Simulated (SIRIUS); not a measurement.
Runs of SIRIUS 7.12.0 on AgAu. The structure is tetragonal, space group P4/mmm (No. 123). The conventional cell has a = 3.057 Å, b = 3.057 Å, c = 4.295 Å, α = 90.00°, β = 90.00°, γ = 90.00°. Ag (site symmetry 4/mmm) is surrounded by 8 Au at 3.05 Å and 4 Ag at 3.06 Å. Au (site symmetry 4/mmm) has 8 Ag at 3.05 Å and 4 Au at 3.06 Å as nearest neighbours. The cell was built by a generator and needn't be a form met in nature.

```csv
level,gap on the mesh (eV),pressure (GPa)
PBE,none,(a)
revPBE,none,-7.3
BLYP,none,-3.2
AM05,none,(c)
PW91,none,-9.9
PBEsol,none,(b)
APBE,none,-7.7
LDA,none,-19.2
```

Alike in all rows: task single point; potentials or basis PseudoDojo 0.4.1 PBE standard (scalar relativistic); no spin polarisation; cell as given; k mesh 5 × 5 × 3; cutoff (eV) 1127; smearing fermi-dirac 0.05 eV; the mesh is coarse, so values aren't converged.

Question: Fill in the values left out.

Answer: (a) -9.8; (b) -15.7; (c) -15.3.

Caveats: all runs use coarse meshes; the potentials were made for another functional, which shifts forces and pressure (some runs).

A k mesh can miss the band edges, and the runs leave out spin-orbit coupling on Ag, Au.

A gap of «none» marks a metal or a gap under the smearing width.

Run times: 8 timed runs behind this (inputs of 2 atoms) took 34 to 50 s of wall time each (median 46 s), on one thread of AMD EPYC 7571. Of these: BLYP single point, 34 s; AM05 single point, 37 s; PBE single point, 44 s; APBE single point, 47 s; PW91 single point, 49 s; revPBE single point, 50 s. This isn't a like-for-like benchmark. The hosts were shared with other jobs, which can slow a run.
